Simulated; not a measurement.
CaCl2 in the fluorite structure, relaxed with r2SCAN, was run under altered settings. All numbers are computed, without spin polarisation but where a row says otherwise.

```
Ca Cl
1.0
     0.00000    3.35039    3.35039
     3.35039    0.00000    3.35039
     3.35039    3.35039    0.00000
Ca Cl
1 2
Direct
  0.00000 0.00000 0.00000
  0.25000 0.25000 0.25000
  0.75000 0.75000 0.75000
```

The base run's other keys:
```yaml
kpoints:
  mp_grid: { grid: [4, 4, 4] }
hamiltonian:
  xc: hse06
scf:
  occupations: { method: fixed }
  n_extra_bands: 4
```

It takes 10 iterations with 1459 plane waves at 420 eV and 8 k points, and leaves a mean stress of +0.35 GPa. The gap over this mesh is 6.287 eV.

Outcomes, with energy and stress as changes against the base:
```tsv
setting	outcome	ΔF (meV/atom)	Δ mean stress (GPa)	gap on the mesh (eV)	iterations
PBE hybrid, exx coeff 0.2, unscreened	converged	–	0.0	6.601	11
scf.exx.ecutfock_ratio: 1	converged	-0.8	0.0	6.287	10
PBE hybrid, exx coeff 0.2, omega 0.1 1/Å	converged	–	+0.1	6.293	11
PBE hybrid, exx coeff 0.5, omega 0.3 1/Å	converged	–	-0.4	7.203	15
basis.ecutwfc: 300	converged, warned	+9.9	0.0	6.289	11
hamiltonian.dispersion: d2	refused	–	–	–	–
```
A dash marks a value that wasn't obtained or can't be compared. Stress is positive in compression.

- PBE hybrid, exx coeff 0.2, unscreened. That is 20 % exact exchange, at all ranges, against HSE06's 25 % screened at 0.208 1/Å. The mean stress moves by 0.0 GPa and the gap on the mesh by +0.314 eV (to 6.601). Totals of different functionals aren't comparable.
- PBE hybrid, exx coeff 0.2, omega 0.1 1/Å. That is 20 % exact exchange, screened with ω = 0.1 1/Å, against HSE06's 25 % screened at 0.208 1/Å. The mean stress moves by +0.1 GPa and the gap on the mesh by +0.006 eV (to 6.293). Totals of different functionals aren't comparable. The program warns that on this mesh the truncation of the exchange isn't bounded, so part of the change can be an error of the mesh.
- PBE hybrid, exx coeff 0.5, omega 0.3 1/Å. That is 50 % exact exchange, screened with ω = 0.3 1/Å, against HSE06's 25 % screened at 0.208 1/Å. The mean stress moves by -0.4 GPa and the gap on the mesh by +0.916 eV (to 7.203). Totals of different functionals aren't comparable.
- basis.ecutwfc: 300. 893 plane waves in place of 1459. The free energy moves by +9.9 meV an atom, the mean stress by 0.0 GPa and the gap on the mesh by +0.002 eV (to 6.289). The basis is too small: these are errors of the cutoff. Warned: cutoff below recommended.
- hamiltonian.dispersion: d2. The input is refused before any iteration. Error: YAML parse error: line 14 column 15: hamiltonian.dispersion: `d2` is not `none`, `rvv10`, `d3bj`, `d3bjatm`, `d4` or a map `{method: …, s8: …, a1: …, a2_bohr: …}` (numbers without units, a2 in bohr) or `{method: …, functional: …}`

Within 1 meV an atom, 0.1 GPa and 0.005 eV of the base stay: scf.exx.ecutfock_ratio: 1.

The program warns that its thresholds are loose for a hybrid's stress.

The meshes of the hybrids are coarse, so their gaps aren't converged to the digits shown.

Time and hardware: 6 of the runs behind this (inputs of 3 atoms) took 9.6 to 19 s of wall time each (median 15 s), on 4 threads (processor not recorded). Of these: HSE06 single point, 15 s. Launch command: `dft run input.yaml --threads 4 --pin off --max-ram 3686MiB --backend cpu --events-out ev --progress --plain --runs-dir out`. The program was a development build.
